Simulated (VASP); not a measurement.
# FePt: Mössbauer parameters, 5 variants

FePt, P4/mmm (no. 123), 2 atoms in the cell. PBE, Moessbauer parameters; PAW potentials Pt_pv, Fe_sv (PBE set).

| Cell | Quadrupole splitting of Fe (mm/s) | Contact field of Fe (T) |
|---|---|---|
| as given | 0.279 | -40.7 |
| last atom moved along z (Å) = 0.01 | 0.279 | -40.7 |
| last atom moved along z (Å) = 0.02 | 0.280 | -40.7 |
| last atom moved along z (Å) = 0.05 | 0.283 | -40.7 |
| last atom moved along z (Å) = 0.1 | 0.296 | -40.6 |

Limits: The run is of a ferromagnetic state; the crystal's own order may differ; these potentials hold the 3s shell of Fe in the valence; contact fields depend strongly on where it sits.

## Input of the first row

INCAR:
```
GGA = PE
PREC = Accurate
ENCUT = 550
EDIFF = 1E-7
LREAL = False
LASPH = True
ALGO = Normal
NELM = 120
LWAVE = False
LCHARG = False
ISMEAR = 1
SIGMA = 0.1
ISPIN = 2
MAGMOM = 0 3
LORBIT = 11
LMAXMIX = 4
KPAR = 2
LEFG = True
QUAD_EFG = 0 160
LHYPERFINE = True
NGYROMAG = 9.2919 1.3789
```

KPOINTS:
```
k-points
0
Gamma
  16 16 12
```

POSCAR:
```
FePt
1.0
    2.7235000000      0.0000000000      0.0000000000
    0.0000000000      2.7235000000      0.0000000000
    0.0000000000      0.0000000000      3.7200000000
Pt Fe
1 1
Direct
    0.5000000000      0.5000000000      0.5000000000
    0.0000000000      0.0000000000      0.0000000000
```

Commands:
```
cat potpaw_PBE.64/Pt_pv/POTCAR potpaw_PBE.64/Fe_sv/POTCAR > POTCAR
mpirun -np 2 vasp_std > vasp.out
```

VASP 6.6.1 took 300 s on 2 cores (Intel Xeon Platinum 8259CL @ 2.50GHz (Skylake/Cascade Lake)), a shared host.
